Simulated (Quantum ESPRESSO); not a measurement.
# TePd under changes of volume

One of the cells (36.284 Å³/atom); the others are scaled copies at fixed shape and fractional positions:

```
Pd Te
1.0
     0.00000    3.31060    3.31060
     3.31060    0.00000    3.31060
     3.31060    3.31060    0.00000
Pd Te
1 1
Direct
  0.00000 0.00000 0.00000
  0.25000 0.25000 0.25000
```

Measurements of this composition are mostly on another form, of space group No. 194.

```yaml
Program: Quantum ESPRESSO 7.5
Functional: PBE
Potentials_or_basis: SSSP 1.3 efficiency PBE
Cutoff: 816 eV
Density_cutoff: 5987 eV
k_mesh: 7 × 7 × 7
Occupations: fermi-dirac, width 0.05 eV
Spin: no spin polarisation
```

```tsv
volume (Å³/atom)	energy over the lowest point (meV/atom)	pressure (GPa)
34.107	0.00	-7.9
34.833	36.41	-8.2
35.559	74.39	-8.5
36.284	113.64	-8.8
37.010	?	?
37.736	194.92	-9.1
38.461	236.52	-9.2
```

**Question.** What does the run at 37.010 Å³/atom give?

**Answer.** Energy over the lowest point 153.89 meV/atom; pressure -9.0 GPa.

Worked out: A Birch-Murnaghan fit of order 3 (a polynomial in V^(-2/3)) to the other rows has no minimum within the range. It gives 153.89 meV/atom at 37.010 Å³/atom, against the run's 153.89, and -dE/dV = -9.0 GPa, against -9.0.

Energies are extrapolated to zero smearing.

Timing: 7 timed runs behind this (PBE single point; inputs of 2 atoms) took 27 to 31 s of wall time each (median 30 s), on one thread of Arm Neoverse V2. Launch command: `OMP_NUM_THREADS=1 pw.x -in pw.in > pw.out`. The hosts were shared, so the times are rough.
